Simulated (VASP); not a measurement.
Crystal: HoSe.

```
CELL_PARAMETERS angstrom
3.45253 0.00000 0.00000
0.00000 3.45253 0.00000
0.00000 0.00000 3.45253
ATOMIC_POSITIONS crystal
Ho 0.00000 0.00000 0.00000
Se 0.50000 0.50000 0.50000
```

The cell comes from a database or a generator and needn't be the stable form of this composition.

```yaml
Program: VASP 6.6.1
Task: relaxation of cell and atoms
Functional: revPBE
Dispersion: D3(BJ)
Potentials_or_basis: VASP PAW PBE potentials, release 64 (Ho, Se)
Cutoff: 600 eV
k_mesh: 6 × 6 × 6
Occupations: fermi-dirac, width 0.05 eV
Spin: collinear spin, ferromagnetic start
Starting_moments: "[4.0, 0.0] μB"
```

At the start: pressure 6.1 GPa; volume 20.58 Å³/atom.

Question: How do energy, volume and symmetry change on relaxing?

Answer: Over 3 steps the energy falls by 31.6 meV/atom and the volume is 22.36 Å³/atom (+8.7 %); space group Pm-3m (No. 221, to 0.05 Å); moment 3.30 μB per cell.

The path:
```tsv
step	energy change (eV)	largest force (eV/Å)	pressure (GPa)	volume (Å³)
1	0.0000	0.0000	6.09	41.15
2	-0.0572	0.0000	-1.62	45.99
3	-0.0632	0.0000	0.02	44.73
```

Final structure:
```xyz
2
Lattice="3.5497 0.0000 0.0000 0.0000 3.5497 0.0000 0.0000 0.0000 3.5497" Properties=species:S:1:pos:R:3 pbc="T T T"
Ho    0.0000    0.0000    0.0000
Se    1.7749    1.7749    1.7749
```

Caveat: the magnetic or orbital state may not be the lowest; the PAW data sets were made with another functional, which shifts forces and pressure a little; without U or exact exchange the f levels are misplaced, which can close gaps and shift moments and volumes; pairwise dispersion overbinds metals, which lowers pressure and volume.

The revPBE+D3(BJ) cell relaxation behind this (2 atoms in its input) needed 1.9 min on one MPI rank of Intel Xeon 6975P-C (Granite Rapids). Launch command: `mpirun -np 1 vasp_std > vasp.out`. The host was shared, so the time is rough.
